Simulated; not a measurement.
# Zr, simple cubic: geometry optimisation

The calculation used DFT, LDA (PW92), plane waves (420 eV) with PAW, scalar-relativistic. The PAW files were generated under PBE, with cores re-solved for the functional.

k-point mesh 11×11×11, Fermi-Dirac smearing 0.1 eV, no spin polarisation. Cell and atoms relax.

Starting structure:

```yaml
crystal:
  lattice:
    - [2.92959, 0.00000, 0.00000]
    - [0.00000, 2.92959, 0.00000]
    - [0.00000, 0.00000, 2.92959]
  atoms:
    - { symbol: Zr, position: [0.00000, 0.00000, 0.00000] }
```

The pressure at the start is -6.7 GPa. By how much does the volume change?

From 25.14 to 22.71 Å³ per atom, -9.7 %. The final cell has a = 2.832 Å.

How much energy does the relaxation gain?

54.9 meV per atom.

Path of the relaxation (the plane waves are chosen anew near the end, which can shift the energy a little):

```csv
step,E − E(final) (meV/atom),V (Å³/atom),P (GPa),max force (eV/Å)
0,54.87,25.143,-6.67,0.000
1,12.73,21.642,4.07,0.000
2,0.08,22.847,-0.49,0.000
3,-0.15,22.705,-0.01,0.000
4,0.00,22.705,-0.01,0.000
```

The run behind this took 2.5 s of wall time on 2 threads of Arm Neoverse V1. The host was shared with other jobs. The program was a development build.
